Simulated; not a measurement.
All numbers below come from DFT PBE, scalar-relativistic, plane waves, PAW. Settings: cutoff 420 eV, Γ-centred meshes spaced at most about 0.3 Å⁻¹, and about 0.25 Å⁻¹ or finer for metals (2π included), Gaussian smearing. No spin polarisation.

These are static total energies at zero pressure.

Two forms of Hg3TeP3 were relaxed alike.

A.

```
CELL_PARAMETERS angstrom
5.73495 0.00000 0.00000
-2.86748 4.96662 0.00000
0.00000 0.00000 7.23494
ATOMIC_POSITIONS crystal
Hg 0.50005 0.49995 0.32701
Hg 0.50005 0.00010 0.32701
Hg 0.99990 0.49995 0.32701
Te 0.00000 0.00000 0.60028
P 0.20666 0.79334 0.91029
P 0.20666 0.41332 0.91029
P 0.58668 0.79334 0.91029
```

B.

```
CELL_PARAMETERS angstrom
-2.48109 2.48109 7.89248
2.48109 -2.48109 7.89248
2.48109 2.48109 -7.89248
ATOMIC_POSITIONS crystal
Hg 0.47683 0.97683 0.50000
Hg 0.97683 0.47683 0.50000
Hg 0.27776 0.27776 0.00000
Te 0.08255 0.08255 0.00000
P 0.78990 0.78990 0.00000
P 0.31655 0.81655 0.50000
P 0.81655 0.31655 0.50000
```

Question: Which is lower in energy, and by how much?

Answer: They are level within the accuracy (under 1 meV/atom apart). A has space group P3m1 (No. 156), 29.4 Å³/atom and no gap on its mesh; B has space group I4mm (No. 107), 27.8 Å³/atom and no gap. The shortest distance is 2.18 Å (P–P) in A and 2.52 Å (P–P) in B. A holds P–P units of three or more atoms (shortest 2.18 Å); in B the shortest P–P distance is 2.52 Å, near bonding range too. Even the lower one lies +0.26 eV/atom against the reference forms of the elements (uncorrected), so neither is stable at this level. In A, Hg has 4 Hg at 2.87 Å, 2 P at 3.37 Å and 2 Te at 3.48 Å; Te has 3 P at 3.04 Å and 6 Hg at 3.48 Å; around P lie 2 P at 2.18 Å, 1 Te at 3.04 Å and 2 Hg at 3.37 Å. In B, Hg on a site of symmetry 2mm has 1 P at 2.53 Å and 2 Te at 2.99 Å; Te is surrounded by 5 Hg at 2.99–3.08 Å; around P on a site of symmetry 4mm lie 4 P at 2.52 Å; 2 more sites not described. Both come from invented guesses. The lowest form computed isn't among them: it has space group Pm (No. 6), 25.9 Å³/atom and lies 174 meV/atom below the best shown.

For metals, differences of a few meV/atom aren't resolved. Weakly bound directions are ill-defined at this level, which has no dispersion term (P3m1), and this can change margins and order among such cells. Spin–orbit coupling, which can matter for Hg and Te, is left out. In P3m1, I4mm an odd number of electrons in the primitive cell allows no gap without spin; a larger cell or a magnetic state could open one. Cells relaxed within their symmetry can be saddle points. Some structure types and database cells were kept out of the candidates from the start, so a known form may be missing.
